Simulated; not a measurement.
Input

```yaml
crystal:
  lattice:
    - [3.11678992, 0.0, 0.0]
    - [0.0, 3.11678992, 0.0]
    - [0.0, 0.0, 3.11678992]
  atoms:
    - { symbol: Sn, position: [0.0, 0.0, 0.0] }
hamiltonian:
  xc: r2scan
  pseudopotentials:
    kind: paw
    paw:
      Sn: "pseudopotentials/Sn.paw"
basis:
  ecutwfc: 500
  fft_grid_basis: typed
kpoints:
  mp_grid: { grid: [10, 10, 10], shift: [0, 0, 0] }
magnetization:
  spin_polarized: false
scf:
  occupations: { method: fermi_dirac, width: 0.1 }
relax:
  max_steps: 60
  f_tol: 0.01
  cell: {}
output:
  write_density: true
  write_potential: true
  elf: true
  volumetric_format: npy
```

Terminal output

```
Engine: dft, x86_64-unknown-linux-gnu
Pseudopotentials: kind: paw
Pseudopotential: Sn, paw, valence charge 14, recommended cutoff 500 eV (meta_gga) 
Functional definition: r2SCAN
  parameter k0 = 0.174
  parameter k1 = 0.065
  parameter a1 = 4.9479
  exchange = r2scan_x(k0 = k0, k1 = k1, a1 = a1)
  correlation = r2scan_c
Crystal: 1 atoms, lattice volume = 30.278 Å³
Basis set: ecut = 500 eV, 751 PW (Γ), exchange–correlation on 96×96×96 points (64 copies of the dense FFT grid, shifted against one another)
Bands: 11, of which v1, the nominal top of the filled ones, is band 7 counted from 1 (6 counted from 0)
Symmetry: 48 space group operations
Space group: Pm-3m (ITA 221), of the structure as read, at distance tolerance 3.1e-5 Å
k-points: 56 of 1000
Non-local potential: Sn, projectors of the file, l = 0: 2, l = 1: 2, l = 2: 2, l = 3: 2
PAW form: soft (Blöchl's): semilocal exchange-correlation on the pseudo side does not see the compensation charge
PAW frozen core: Sn, regenerated for the run's functional (the file was generated under x = pbe(κ = 0.804, μ = 0.2195149727645171), c = pbe(β = 0.06672455060314922))
PAW one-centre angular grid: Sn, 590 points (default); XC on 249 of its mesh's 2787 points in the sphere
Initial density: superposition of atomic densities (neutral atoms: chi_scale 0, normalization atom), corrected by the library's trained network
Initial wavefunctions: pseudopotential atomic-orbital guess
Functional: x = r2scan, c = r2scan; τ floored in thin density (d = 2e-4 eV/Å³)
SCF iter   1: F=—  HF=-6038.509588 eV  |F-HF|=—  |Δ(HF+E_count)|=         —  Δρ=5.01e-3  dr2=3.08e-3  dr2_τ=6.21e-4  ethr=1.77e-3  ⟨swp⟩=5.2  Hψ=3749  notcnv=0
SCF iter   2: F=—  HF=-6038.514489 eV  |F-HF|=—  |Δ(HF+E_count)|=   4.90e-3  Δρ=2.59e-3  dr2=8.40e-4  dr2_τ=1.94e-5  ethr=2.20e-5  ⟨swp⟩=2.8  Hψ=1574  notcnv=0  defer=2
SCF iter   3: F=—  HF=-6038.514552 eV  |F-HF|=—  |Δ(HF+E_count)|=   6.33e-5  Δρ=4.07e-4  dr2=2.34e-5  dr2_τ=1.75e-6  ethr=6.00e-6  ⟨swp⟩=2.0  Hψ=724  notcnv=0  defer=2
SCF iter   4: F=—  HF=-6038.514552 eV  |F-HF|=—  |Δ(HF+E_count)|=   8.16e-7  Δρ=5.77e-5  dr2=1.23e-6  dr2_τ=1.04e-8  ethr=1.67e-7  ⟨swp⟩=2.3  Hψ=980  notcnv=0  defer=2
SCF iter   5: F=—  HF=-6038.514553 eV  |F-HF|=—  |Δ(HF+E_count)|=   1.85e-6  Δρ=2.42e-5  dr2=2.01e-7  dr2_τ=1.08e-9  ethr=8.78e-9  ⟨swp⟩=3.0  Hψ=1015  notcnv=0  defer=2
SCF iter   6: F=-6038.514553 eV  HF=-6038.514553 eV  |F-HF|=9.03e-10  |Δ(HF+E_count)|=   1.67e-8  Δρ=2.79e-6  dr2=3.65e-9  dr2_τ=8.10e-11  ethr=7.14e-10  ⟨swp⟩=7.5  Hψ=3232  notcnv=0
SCF 1 converged in 6 iterations: F = -6038.514553 eV  dr2 = 3.65e-9
...
iter 1 solved again at ethr=1.24e-8 eV; its pass at ethr=3.10e-3 eV (dr2=1.73e-6 eV) is discarded
SCF iter   1: F=—  HF=-6038.532655 eV  |F-HF|=—  |Δ(HF+E_count)|=         —  Δρ=1.47e-5  dr2=1.76e-8  dr2_τ=2.78e-8  ethr=1.24e-8  ⟨swp⟩=3.7  Hψ=5691  notcnv=0
SCF iter   2: F=—  HF=-6038.532655 eV  |F-HF|=—  |Δ(HF+E_count)|=   8.01e-8  Δρ=7.17e-6  dr2=4.50e-9  dr2_τ=4.15e-10  ethr=1.25e-10  ⟨swp⟩=3.0  Hψ=1022  notcnv=0
SCF iter   3: F=—  HF=-6038.532655 eV  |F-HF|=—  |Δ(HF+E_count)|=   8.74e-9  Δρ=8.47e-7  dr2=1.12e-10  dr2_τ=6.86e-12  ethr=3.22e-11  ⟨swp⟩=2.0  Hψ=729  notcnv=0
SCF iter   4: F=-6038.532655 eV  HF=-6038.532655 eV  |F-HF|=9.09e-13  |Δ(HF+E_count)|=  5.28e-11  Δρ=1.00e-7  dr2=1.96e-12  dr2_τ=5.40e-14  ethr=1.00e-12  ⟨swp⟩=6.4  Hψ=2914  notcnv=0
SCF 5 converged in 4 iterations: F = -6038.532655 eV  dr2 = 1.96e-12
relax step   5: F+E_penalty+E_count = -6038.53265514 eV  Δ(F+E_penalty+E_count) = +2.604e-5 eV  max|allowed force component| = 0.000e0 eV/Å  Δτ_max = 0.0000 Å  P = -0.004 GPa  Ω = 28.427 Å³  stress off target by 4.18e-3 GPa  SCF on the basis re-selected at this cell (its energy is not comparable with the rows above)  (4 SCF iters)
basis re-selected at this cell: Δ(F+E_penalty+E_count) = +2.604e-5 eV, ΔP = -0.002 GPa vs the last step (what re-selecting the basis moved, of the pressure what is left beyond the Pulay correction that the steps carried, after the strain that the cell walked since its last selection, with what the two solves' SCF thresholds leave and, on support functions, any second-order correction that the steps lacked; it is no measure of the basis error at this ecutwfc). This SCF's stress stands 4.18e-3 GPa from its target on what of the cell is left free (relax.cell.stress_tol is 5.00e-2 GPa) and its largest allowed force component is 0.00e0 eV/Å (relax.f_tol is 1.00e-2 eV/Å): within both
SCF converged after 4 iterations
Free energy (F): -6038.532655 eV
Harris-Foulkes:  -6038.532655 eV  (|F-HF|=9.09e-13)
Internal energy: -6038.521110 eV  (E = F + TS)
E sigma→0 (E₀):  -6038.526882 eV
Entropy (-TS):   -0.011545 eV (-11.545 meV/atom)
Fermi energy:    9.844194 eV
--- Per-component energies (eV) ---
  E_band       = -100.891642
  E_kinetic    = 186.289904
  E_local      = -901.211349  (includes V_loc(G=0)·N_el)
  E_nonlocal   = -32.774789
  E_hartree    = 554.322682
  E_xc         = -374.523620
  E_vxc        = -104.335387  (∫ρ·V_xc dr)
  E_paw        = -4159.437019  (= ΣΔE_a)
  E_vpaw       = -364.160583  (= ΣTr[D̂ρ^β])
  E_aug_tail   = -0.000000  (compensation charges beyond the density's cutoff)
  E_vtau       = 6.655217  (kinetic-family band-sum trace: ∫τ·v_τ [+ j·A + Jᵃ·Aᵃ] dr)
  E_ewald      = -1311.922238
  E_core_change = 0.735320  (= ΣΔE_core)
  E_smearing   = -0.011545  (= −TS)
  E_closure    = 0.000000  (closes the sum)
  Σ components = -6038.532655   (vs F -6038.532655, Δ=0.00e0)
--- Forces (eV/Å), atoms counted from 1 ---
  atom   1  Sn    -0.00000000    -0.00000000    -0.00000000
  max |Σ_I F_I| component: 1.13e-32 eV/Å
--- Stress (GPa, compression-positive) ---
       -0.004177      -0.000000       0.000000
       -0.000000      -0.004177      -0.000000
        0.000000      -0.000000      -0.004177
  P = ⅓ Tr σ = -0.0042 GPa (-0.042 kbar)
--- Band table (eV; the first three rows and the last of 56) ---
  k-point 0: bands = ["-12.4787", "-12.4787", "-12.0461", "-12.0461", "-12.0461", "-1.4697", "15.5990", "15.5990", "15.5990", "18.9720", "18.9720"]
  k-point 1: bands = ["-12.4766", "-12.4463", "-12.0570", "-12.0570", "-12.0452", "-1.2989", "13.6717", "15.7828", "15.7828", "19.0991", "20.0683"]
  k-point 2: bands = ["-12.4712", "-12.3613", "-12.0854", "-12.0854", "-12.0428", "-0.7879", "10.8519", "16.3116", "16.3116", "19.4819", "20.6740"]
  k-point 55: bands = ["-12.2931", "-12.2931", "-12.2931", "-11.9015", "-11.9015", "9.5625", "9.9796", "9.9796", "9.9796", "16.1267", "16.1267"]
--- Relaxed structure (4 steps of the walk, 4 accepted, 1 SCFs on fresh bases) ---
  F+E_penalty+E_count = -6038.53265514 eV   max|allowed force component| = 0.000e0 eV/Å   (the final SCF, on the basis selected at the relaxed cell)
  cell:  # Å, volume = 28.4265 Å³
    - [3.0519306036254465, 1.4123486258839727e-33, -1.5407439555097885e-33]
    - [1.4123486258839727e-33, 3.0519306036254465, -2.5679065925163143e-34]
    - [-1.5407439555097885e-33, -2.8888949165808538e-34, 3.0519306036254465]
  atoms:
    - { symbol: Sn, position: [0.0, 0.0, 0.0] }
```

Command:

```sh
dft run input.yaml --threads 1 --pin off --max-ram 3584MiB --backend cpu --events-out ev --progress --plain --runs-dir out
```

On 1 thread of Intel(R) Xeon(R) Platinum 8259CL CPU @ 2.50GHz (Skylake/Cascade Lake) (shared host) this took about 17 s of wall time and 16 s of CPU time.
